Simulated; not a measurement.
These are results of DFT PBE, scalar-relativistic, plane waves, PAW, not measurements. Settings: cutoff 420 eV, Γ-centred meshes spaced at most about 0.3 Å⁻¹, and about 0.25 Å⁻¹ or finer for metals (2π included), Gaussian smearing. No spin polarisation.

Temperature and zero-point effects are left out.

Question: Which of these relaxed structures of Zr₄Ge₃Ir is the lowest in energy?
A.

```xyz
16
Lattice="-5.2057 5.2057 2.7185 5.2057 -5.2057 2.7185 5.2057 5.2057 -2.7185" Properties=species:S:1:pos:R:3 pbc="T T T"
Zr    4.3738    2.9110    0.0000
Zr    2.9110    4.3738    2.7185
Zr    2.2947    0.8319    0.0000
Zr    0.8319    2.2947    2.7185
Zr    4.3738   -2.9110    2.7185
Zr    2.9110    6.0375    0.0000
Zr    0.8319    8.1167    0.0000
Zr    2.2947   -0.8319    2.7185
Ge    0.0000    0.0000    1.3592
Ge    0.0000    0.0000    4.0777
Ge    6.7917    1.5860    0.0000
Ge   -1.5860    3.6197    2.7185
Ge    1.5860    3.6197    0.0000
Ge    3.6197    1.5860    2.7185
Ir    0.0000    5.2057    1.3592
Ir    5.2057    0.0000    1.3592
```

B.

```xyz
16
Lattice="-3.3029 3.3029 6.8314 3.3029 -3.3029 6.8314 3.3029 3.3029 -6.8314" Properties=species:S:1:pos:R:3 pbc="T T T"
Zr    1.0621    4.3650   -2.1032
Zr    2.2409    1.0621   -2.1032
Zr    2.2409    1.0621    2.1032
Zr    1.0621    4.3650    2.1032
Zr    1.0621    2.2409    4.7282
Zr    1.0621    2.2409    8.9346
Zr    2.2409   -1.0621    8.9346
Zr    2.2409   -1.0621    4.7282
Ge   -0.9369    2.3660    6.8314
Ge    4.2399    0.9369    0.0000
Ge    0.9369    2.3660    0.0000
Ge    2.3660    0.9369    6.8314
Ge    0.0000    0.0000   10.2471
Ge    0.0000    0.0000    3.4157
Ir    0.0000    0.0000    0.0000
Ir    0.0000    0.0000    6.8314
```

Answer: B. The other, A, lies 85 meV/atom higher. Forms: B I4/mcm; A I4/mcm. Counting Ge atoms around Ir and Zr (those within 1.25 times the shortest such distance or 1.15 times the sum of covalent radii, 1.27 where that leaves under three): B has Zr 5, Ir 4; A has Zr 6, Ir 4. Both come from invented guesses.

These runs have no spin–orbit coupling, which can matter for Ir. Cells relaxed within their symmetry can be saddle points. Some candidate types were left out of the draw beforehand, so a known form may be missing.
